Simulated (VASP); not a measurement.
Wanted: the native input for a VASP 6.6.1 run.

```
Task                   : single point
Functional             : PBE
Dispersion             : D3(BJ)
Potentials or basis    : VASP PAW PBE potentials, release 64 (Ta_pv, Se, Te)
Cutoff                 : 520 eV
k mesh                 : 9 × 9 × 1
Occupations            : gaussian, width 0.1 eV
Spin                   : no spin polarisation
Dipole correction      : yes
Further INCAR settings : ALGO = Fast; EDIFF = 1e-07; NBANDS = 18
```

The structure of TaTeSe lies in POSCAR:

```
TaTeSe
1.0
    3.5491652991      0.0000000000      0.0000000000
   -1.7745826495      3.0736673112      0.0000000000
    0.0000000000      0.0000000000     24.5004428676
Ta Se Te
1 1 1
Direct
    0.0000000000      0.0000000000      0.2612984056
    0.3333333333      0.6666666667      0.3265337479
    0.6666666667      0.3333333333      0.1836701493
```

The cell was built by a generator and needn't be a form met in nature.

The cell isn't the ideal one: the lower layer alone in the bilayer's cell.

The input as run:

INCAR

```
SYSTEM = TaTeSe
PREC = Accurate
ENCUT = 520
EDIFF = 1E-7
ISMEAR = 0
SIGMA = 0.1
LREAL = .FALSE.
LASPH = .TRUE.
NELM = 100
ALGO = Fast
ISIF = 2
LWAVE = .FALSE.
LCHARG = .FALSE.
LDIPOL = .TRUE.
IDIPOL = 3
DIPOL = 0.5 0.5 0.257
GGA = PE
IVDW = 12
NBANDS = 18
```

KPOINTS

```
Automatic mesh
0
G
  9 9 1
  0 0 0
```

Potentials or basis: VASP PAW PBE potentials, release 64 (Ta_pv, Se, Te).

The run is started by

```bash
$ cat potpaw_PBE.64/Ta_pv/POTCAR potpaw_PBE.64/Se/POTCAR potpaw_PBE.64/Te/POTCAR > POTCAR
$ mpirun -np 1 vasp_std > vasp.out
```

Results of the run:

| Item | Value |
| --- | --- |
| Largest force | 0.100 eV/Å |
| Band gap on the k mesh | none (metal or under the smearing width) |
| Dispersion energy per atom | -0.341 eV |

It took 2.2 min on 1 thread of Intel(R) Xeon(R) Platinum 8488C (Sapphire Rapids) (shared host), peak memory 0.41 GiB.
